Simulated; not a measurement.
**CuO, rocksalt type: two electronic states of one cell**

An SCF can end in more than one state. Here CuO, rocksalt type, a structure type of another compound, with these elements put in, is run from each state found earlier: which lies lowest, and what else changes?

Program: an electronic-structure code. Level of theory: DFT, r2SCAN, plane waves, PAW. These are calculated values, not measurements.

## (1) Geometry

The structure is cubic, space group Fm-3m (No. 225). Conventional cell: a = 4.274 Å, b = 4.274 Å, c = 4.274 Å, α = 90.00°, β = 90.00°, γ = 90.00°. Cu (site symmetry m-3m) has 6 O at 2.14 Å as nearest neighbours. Around O (site symmetry m-3m) lie 6 Cu at 2.14 Å.

Structure file:

```xyz
4
Lattice="4.2741 2.1370 2.1370 2.1370 4.2741 2.1370 2.1370 2.1370 4.2741" Properties=species:S:1:pos:R:3 pbc="T T T"
Cu    0.0000    0.0000    0.0000
Cu    4.2741    4.2741    4.2741
O     2.1370    2.1370    2.1370
O     6.4111    6.4111    6.4111
```

The states: A, no atom with a moment over 0.3 μB (collinear spin); B, Cu1 up, Cu2 up, O3 up, O4 up (collinear spin). Each run reads its own saved solution as saved_state.

## (2) Run from state A

The input, input.yaml:

```yaml
crystal:
  lattice:
    - [4.2740777, 2.13703885, 2.13703885]
    - [2.13703885, 4.2740777, 2.13703885]
    - [2.13703885, 2.13703885, 4.2740777]
  atoms:
    - { symbol: Cu, position: [0.0, 0.0, 0.0], spin: 1.0 }
    - { symbol: Cu, position: [0.5, 0.5, 0.5], spin: 1.0 }
    - { symbol: O, position: [0.25, 0.25, 0.25] }
    - { symbol: O, position: [0.75, 0.75, 0.75] }
kpoints:
  mp_grid: { grid: [7, 7, 7], shift: [0, 0, 0] }
magnetization:
  spin_polarized: true
scf:
  occupations: { method: fermi_dirac, width: 0.0278 }
  lower_state_search: "off"
  max_iter: 200
hamiltonian:
  pseudopotentials: { kind: paw }
  xc: r2scan
basis:
  ecutwfc: 500
  fft_grid_basis: typed
output:
  forces: true
  stress: true
  eigenvalues: true
  bader: true
  populations: true
  elf: true
  write_potential: true
  volumetric_format: npy
  dos:
    e_range: [-12, 8]
    de: 0.05
    projected: { site_lists: { Cu: [Cu], O: [O] } }
checkpoint:
  read: saved_state
```

Output, shortened:

```text
Warning: RAYON_NUM_THREADS=1 ignored (pool sized by the plan → 1); use --threads N
[...]
Pseudopotentials: kind: paw
Pseudopotential: Cu, paw, valence charge 19, recommended cutoff 500 eV (meta_gga), Cu.paw
Pseudopotential: O, paw, valence charge 6, recommended cutoff 500 eV (meta_gga), O.paw
Functional definition: r2SCAN
[...]
Crystal: 4 atoms, lattice volume = 39.039 Å³
Basis set: ecut = 500 eV, 1007 PW (Γ), exchange–correlation on 160×160×160 points (64 copies of the dense FFT grid, shifted against one another)
Bands: 32, of which v1, the nominal top of the filled ones, is band 25 counted from 1 (24 counted from 0)
Symmetry: 24 space group operations
Space group: Fm-3m (ITA 225), of the structure as read, at distance tolerance 3.4e-5 Å
Magnetic group: BNS 225.116 (UNI 1618), of the structure as read, at distance tolerance 3.4e-5 Å
k-points: 44 of 343
[...]
Starting moments: Σ|m| = 2 μB on 2 of 4 sites; this step starts from the density that it was given
[...]
SCF iter   1: F=-14396.590524 eV  HF=-14396.310107 eV  |F-HF|=2.80e-1  |Δ(HF+E_count)|=         —  Δρ=1.43e-2 (↑1.43e-2 ↓5.38e-3)  dr2=4.30e-3  dr2_τ=5.23e-4  dr2_m=2.82e-2  M=-0.018 μB ∫|m|=0.032 μB  β_m=0.30  ethr=8.59e-6  ⟨swp⟩=2.1  Hψ=16002  notcnv=0
[...]
spin=Collinear: Kerker preconditioning applied to the charge; magnetization (m = ρ↑ − ρ↓) channel mixes plain (no charge-response kernel on spin).
[...]
WARN: the starting moments were not kept: the SCF closed with an absolute magnetisation of 2.8e-5 μB, where they sum to 2 μB in size (2 sites). That is at most 0.1 of that sum. Measured as dr2_m measures the in/out step, that magnetisation stands 5.7e-10 eV from none, at or under the [...]
SCF converged after 56 iterations
Magnetization: -0.0000 μB (25.0000 up, 25.0000 down)
Absolute magnetization: 0.0000 μB (∫|ρ↑−ρ↓|, with the PAW one-centre terms)
Spin contamination: 0.0000 ħ² per cell (⟨S²⟩ above its minimum at these occupations)
Per-site moments (μB) at R_I (Å): [(-8.859144793673394e-6, 0.8815285256250002), (-8.859144793647274e-6, 0.881528525625), (-4.9584182990729594e-6, 0.8815285256250002), (-4.9584182990801135e-6, 0.881528525625)]
Free energy (F): -14396.604061 eV
[...]
E sigma→0 (E₀):  -14396.598266 eV
Entropy (-TS):   -0.011590 eV (-2.898 meV/atom)
Fermi energy:    12.346352 eV
[...]
--- Forces (eV/Å), atoms counted from 1 ---
  atom   1  Cu     0.00000000     0.00000000     0.00000000
  atom   2  Cu     0.00000000    -0.00000000    -0.00000000
  atom   3  O      0.00000000    -0.00000000    -0.00000000
  atom   4  O      0.00000000    -0.00000000    -0.00000000
[...]
--- Stress (GPa, compression-positive) ---
      -11.061311      -0.148269      -0.148269
       -0.148269     -11.061311      -0.148269
       -0.148269      -0.148269     -11.061311
  P = ⅓ Tr σ = -11.0613 GPa (-110.613 kbar)
--- Band table (eV; the first three rows and the last of 88) ---
[...]
--- Löwdin populations: 4 sites ---
  site symbol       q [e]    m [muB]
     0     Cu     17.9229    -0.0000
     1     Cu     17.9229    -0.0000
     2      O      6.9648    -0.0000
     3      O      6.9648    -0.0000
  spilling = 0.004493 (of n_electrons = 50.000000)
--- Bader charges: 4 sites ---
  site symbol  charge [e]  shift [e]    m [muB]
     0     Cu      1.1138     0.0021     0.0000
     1     Cu      1.1138     0.0021     0.0000
     2      O     -1.1138     0.0021     0.0000
     3      O     -1.1138     0.0021     0.0000
  estimated error of the sums over rays = 3.9e-4 e
```

It took 1.8 min on 1 thread of an x86-64 CPU, shared host; peak memory 0.81 GiB.

## (3) State A: levels and charges

States per cell by energy window, from dos.tsv and pdos.tsv (tetrahedra; eV from the Fermi level):

```
from    to  total  Cu d   O p
-8.0  -7.0   0.14  0.02  0.09
-7.0  -6.0   2.71  0.43  1.88
-6.0  -5.0   2.32  0.56  1.60
-5.0  -4.0   5.70  2.14  3.48
-4.0  -3.0   1.12  0.42  0.69
-3.0  -2.0   4.57  4.27  0.26
-2.0  -1.0   9.96  8.67  1.04
-1.0   0.0   3.29  2.12  1.03
 0.0   1.0   2.19  1.19  0.96
 1.0   2.0   0.00  0.00  0.00
 2.0   3.0   0.03  0.00  0.00
 3.0   4.0   0.11  0.00  0.02
 4.0   5.0   0.21  0.00  0.05
```

By element, from the tables in the log (a charge is positive for electrons lost):

```
element  atoms  Bader charge (e)  Bader volume (Å³)  Löwdin charge (e)
     Cu      2             +1.11                9.0              +1.08
      O      2             -1.11               10.5              -0.97
```

Löwdin charges rest on a small set of atomic orbitals that misses 0.4 % of the electrons, so they need not add up to the cell's charge and can differ from Bader's even in sign.

## (4) State B: the run

input.yaml, as its differences from that of step 2:

```diff
@@ -12,2 +12,13 @@
   mp_grid: { grid: [7, 7, 7], shift: [0, 0, 0] }
+  band_path:
+    path:
+      - [0.0, 0.0, 0.0]
+      - [0.5, 1.0, 0.5]
+      - [0.875, 1.25, 0.875]
+      - [1.125, 1.125, 0.75]
+      - [0.0, 0.0, 0.0]
+      - [1.0, 1.0, 1.0]
+      - [1.0, 1.25, 0.75]
+      - [0.5, 1.0, 0.5]
+    npoints: 8
 magnetization:
```

Output, shortened:

```text
Warning: RAYON_NUM_THREADS=1 ignored (pool sized by the plan → 1); use --threads N
[...]
[... 4 set-up lines as earlier in the session ...]
[...]
Crystal: 4 atoms, lattice volume = 39.039 Å³
Basis set: ecut = 500 eV, 1007 PW (Γ), exchange–correlation on 160×160×160 points (64 copies of the dense FFT grid, shifted against one another)
Bands: 32, of which v1, the nominal top of the filled ones, is band 25 counted from 1 (24 counted from 0)
[... 2 set-up lines as earlier in the session ...]
Magnetic group: BNS 225.116 (UNI 1618), of the structure as read, at distance tolerance 3.4e-5 Å
k-points: 44 of 343
[...]
  atom   1  Cu     0.00000000    -0.00000000     0.00000000
  atom   2  Cu     0.00000000    -0.00000000    -0.00000000
  atom   3  O      0.00000000     0.00000000     0.00000000
  atom   4  O      0.00000000     0.00000000     0.00000000
[...]
--- Stress (GPa, compression-positive) ---
       -8.766171       0.106922       0.106922
        0.106922      -8.766171       0.106922
        0.106922       0.106922      -8.766171
  P = ⅓ Tr σ = -8.7662 GPa (-87.662 kbar)
--- Band table (eV; the first three rows and the last of 88) ---
[...]
--- Löwdin populations: 4 sites ---
  site symbol       q [e]    m [muB]
     0     Cu     17.8815     0.5639
     1     Cu     17.8815     0.5639
     2      O      6.9986     0.4348
     3      O      6.9986     0.4348
  spilling = 0.004797 (of n_electrons = 50.000000)
--- Bader charges: 4 sites ---
  site symbol  charge [e]  shift [e]    m [muB]
     0     Cu      1.1478     0.0022     0.6297
     1     Cu      1.1478     0.0022     0.6297
     2      O     -1.1478     0.0022     0.3690
     3      O     -1.1478     0.0022     0.3690
  estimated error of the sums over rays = 4.0e-4 e
```

It took 40 s on 1 thread of an x86-64 CPU, shared host; peak memory 0.82 GiB.

## (5) What state B looks like

Counts of states in windows (eV from the Fermi level; tetrahedra), total and projected:

```
from    to  total    up  down  Cu d   O p
-8.0  -7.0   0.18  0.18  0.01  0.03  0.12
-7.0  -6.0   2.46  1.53  0.92  0.44  1.65
-6.0  -5.0   3.54  2.45  1.09  1.18  2.17
-5.0  -4.0   4.34  1.69  2.64  1.67  2.58
-4.0  -3.0   1.61  0.32  1.29  0.76  0.82
-3.0  -2.0   7.65  5.90  1.74  6.98  0.54
-2.0  -1.0   6.86  2.51  4.35  5.38  1.31
-1.0   0.0   3.38  1.41  1.96  2.19  1.05
 0.0   1.0   1.51  0.00  1.51  0.91  0.54
 1.0   2.0   0.50  0.00  0.49  0.27  0.22
 2.0   3.0   0.04  0.03  0.01  0.00  0.00
 3.0   4.0   0.11  0.07  0.04  0.00  0.02
 4.0   5.0   0.21  0.12  0.09  0.00  0.05
```

Gathered by element (positive charge: electrons given up):

```
element  atoms  Bader charge (e)  Bader volume (Å³)  Löwdin charge (e)  Bader moment, size (μB)
     Cu      2             +1.15                8.9              +1.12                     0.63
      O      2             -1.15               10.6              -1.00                     0.37
```

Löwdin charges rest on a small set of atomic orbitals that misses 0.5 % of the electrons, so they need not add up to the cell's charge and can differ from Bader's even in sign.

The main site moments: Cu1 up, Cu2 up, O3 up, O4 up.

## (6) Comparison

```
state  free energy (meV/atom)  largest site moment (μB)  size of the net moment (μB/cell)  gap (eV)  pressure (GPa)  largest force (eV/Å)  SCF cycles
    A                    33.1                      0.00                              0.00     metal           -11.1                  0.00          56
    B                     0.0                      0.63                              2.00     metal            -8.8                  0.00          10
```

State B lies lowest, 33.1 meV per atom under state A. At the same volume their pressures differ by 2.3 GPa, the state with the larger moments having the higher pressure, so it wants the larger volume, as magnetism tends to expand a lattice. Every run converged, so convergence alone does not show that a state is the lowest.

Limits of this run: the k mesh is coarse if the cell is a metal.
